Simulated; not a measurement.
The calculation used DFT PBE, scalar-relativistic, plane waves, PAW. All cells share a 420 eV cutoff and Γ-centred k meshes spaced about 0.3 Å⁻¹ or finer (0.25 for metals, 2π included). No spin polarisation.

Relaxed structures of BeF2, with energies over the first row. Coordination counts F atoms around Be (those within 1.25 times the shortest such distance or 1.15 times the sum of covalent radii, 1.27 where that leaves under three).

```
#                      form        sites  V (Å³/atom)  coordination  ΔE (meV/atom)
1                  P4_2/mcm  Be 2b; F 4i         14.8          Be 4              0
2  anti-cuprite type, Pn-3m  Be 2a; F 4b          8.5          Be 4             36
```

A further structure, relaxed alike:

```
Be F
1.0
    -3.11052    3.11052    2.20700
     3.11052   -3.11052    2.20700
     3.11052    3.11052   -2.20700
Be F
2 4
Cartesian
  3.1105 0.0000 1.1035
  0.0000 3.1105 1.1035
  2.3092 0.8013 0.0000
  0.8013 3.9119 0.0000
  0.8013 2.3092 2.2070
  2.3092 -0.8013 2.2070
```

Question: Where does it fall in the ranking, and at what energy?

Answer: It is the lowest, 5 meV/atom below row 1, with space group I4/mcm (No. 140) and 14.2 Å³/atom. Counting F atoms around Be, this cell and row 1 both have Be 4. Be has 4 F at 1.58 Å; F has 2 Be at 1.58 Å.

Weakly bound directions are ill-defined at this level, which has no dispersion term (I4/mcm, P4_2/mcm), and this can change margins and order among such cells. With atoms moved at random, row 1, row 2 and the further cell came back. The part of the Crystallography Open Database at hand lists BeF2 in space groups No. 152, 166, 180, 217; no cell shown has one of them. Some candidate types were left out of the draw beforehand, so a known form may be missing.

Wall time of the runs, where recorded: PBE cell relaxation (3 runs, 6 atoms), 2.8 to 30 s each on one thread; PBE phonon run, 1.9 min on 3 threads. They ran on Arm Neoverse V2. Launch command of the longest: `dft run input.yaml --threads 3 --pin off --max-ram 7680MiB --backend cpu --events-out ev --progress --plain --runs-dir out`. Each time covers all that its run computed. The hosts were shared, and the program was a development build.
